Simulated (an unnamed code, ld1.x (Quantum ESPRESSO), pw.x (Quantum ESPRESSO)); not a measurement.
Equation-of-state test of one TM potential (osmium)

Os, norm-conserving Troullier–Martins (Kleinman–Bylander form), made with ld1.x (Quantum ESPRESSO) 7.5 (PBEsol, scalar-relativistic). Core [Xe] 4f14, reference 5d6 6s2 6p0. Waves: 6s (bound): rc 2.10 bohr; 5d (bound): rc 1.35 bohr; 6p (bound, empty): rc 3.85 bohr. Local part: the p channel. Core correction: a·sin(br)/r model core, default radius (core density twice the valence density).

Atomic tests: cutoffs needed: 35 Ry and 70 Ry (the cutoffs (Ry, on a coarse ladder) from which the occupation-weighted sum of valence levels, in a spherical-Bessel basis at the reference potential, stays within 10 and 1 mRy of its value at 400 Ry); ghost test: no extra level below or beside the all-electron valence levels (s, d, p, f tested) (spherical-Bessel basis up to 400 Ry, 20 bohr box); configuration tests: 1 of 7 tests not solved or not reliable.

Crystal test: sc Os in pw.x 7.5, no spin, 13³ k-points, Fermi–Dirac smearing 0.01 Ry, cutoffs 85/340 Ry. The reference is all-electron LAPW (unnamed code) with the same functional, mesh and smearing; V0 and B0 come from Birch–Murnaghan fits to the pressures at five volumes. Errors are pseudo minus all-electron; Δ is the rms difference of the E(V) curves that follow from these fits, minima aligned, over ±6 % about the mean V0. Mesh and smearing are coarse, so the numbers serve the comparison and aren't converged zero-temperature values; the lattice is a test structure that the element need not adopt.

| V (Å³/atom) | P all-electron (GPa) | P pseudo (GPa) |
| --- | --- | --- |
| 15.412 | 16.99 | 57.52 |
| 15.817 | 7.89 | 43.81 |
| 16.223 | -0.01 | 31.93 |
| 16.629 | -6.86 | 21.64 |
| 17.034 | -12.81 | 12.71 |

All-electron: a0 = 2.531 Å (V0 = 16.22 Å³/atom), B0 = 294.0 GPa.

Pseudopotential: mean pressure error (GPa): +32.48. The pressure does not cross zero within the volumes sampled, so no fit is given. The largest radius (3.85 bohr) exceeds half the bond length (2.39 bohr), so the spheres overlap, which is one possible source of error among others. This is a poor potential for the solid. Atomic configuration tests: 1 of 7 tests not solved or not reliable.

Problem. At the middle volume, how do free energy and pressure move when the wave cutoff is lowered (ecutrho kept at four times it)?

Solution.

```
cutoff (Ry)  shift of F (meV/atom)  shift of P (GPa)
         38                  +56.3             -0.70
         51                  +38.5             -0.85
         68                   +4.0             -0.34
```

The run at the middle volume (84 k-points, 6 iterations) took about 8.4 s on one core of a shared host (Neoverse-V2, 96 threads, 377 GiB, load 51).
